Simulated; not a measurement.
Theory: DFT PBE, scalar-relativistic, plane waves, PAW. All cells share a 420 eV cutoff and Γ-centred k meshes spaced at most about 0.3 Å⁻¹ (2π included). No spin polarisation.

All energies are static (0 K, no zero-point motion).

Compare these two cells of In2Te2O, each relaxed at this level.

A.

```xyz
5
Lattice="2.1096 1.2180 9.7794 -2.1096 1.2180 9.7794 0.0000 -2.4360 9.7794" Properties=species:S:1:pos:R:3 pbc="T T T"
In    0.0000    0.0000    4.9370
In    0.0000    0.0000   17.8836
Te    0.0000    0.0000   23.0647
Te    0.0000    0.0000   29.1411
O     0.0000    0.0000    6.9742
```

B.

```xyz
5
Lattice="4.4364 0.0000 0.0000 -2.2182 3.8421 0.0000 0.0000 0.0000 10.4973" Properties=species:S:1:pos:R:3 pbc="T T T"
In    0.0000    0.0000    8.5272
In    0.0000    0.0000    1.9702
Te    0.0000    2.5614    3.2660
Te    2.2182    1.2807    7.2313
O     0.0000    0.0000    0.0000
```

Question: Which would you expect to be lower, and how large is the difference?

Answer: B is lower, by 97 meV/atom. A has space group R3m (No. 160), 30.2 Å³/atom and a gap of 0.31 eV on its mesh; B has space group P-3m1 (No. 164), 35.8 Å³/atom and a gap of 1.09 eV. Counting O or Te atoms around In (for each partner element, those within 1.25 times its shortest distance or 1.15 times the sum of covalent radii, where it is the nearest in units of that sum or under 1.3; a plus sign parts groups by distance over the sum of covalent radii; a slash parts the counts of unlike sites), A has In 4/3+3 and B has In 4. Both come from invented guesses.

No dispersion correction is applied, so the spacing and binding between layers, chains or molecules are poorly described (R3m, P-3m1), and this can change margins and order among such cells. These runs have no spin–orbit coupling, which can matter for Te. Kohn–Sham gaps at this level usually fall short of measured ones. The missing spin–orbit coupling can work the other way here. Cells relaxed within their symmetry can be saddle points.
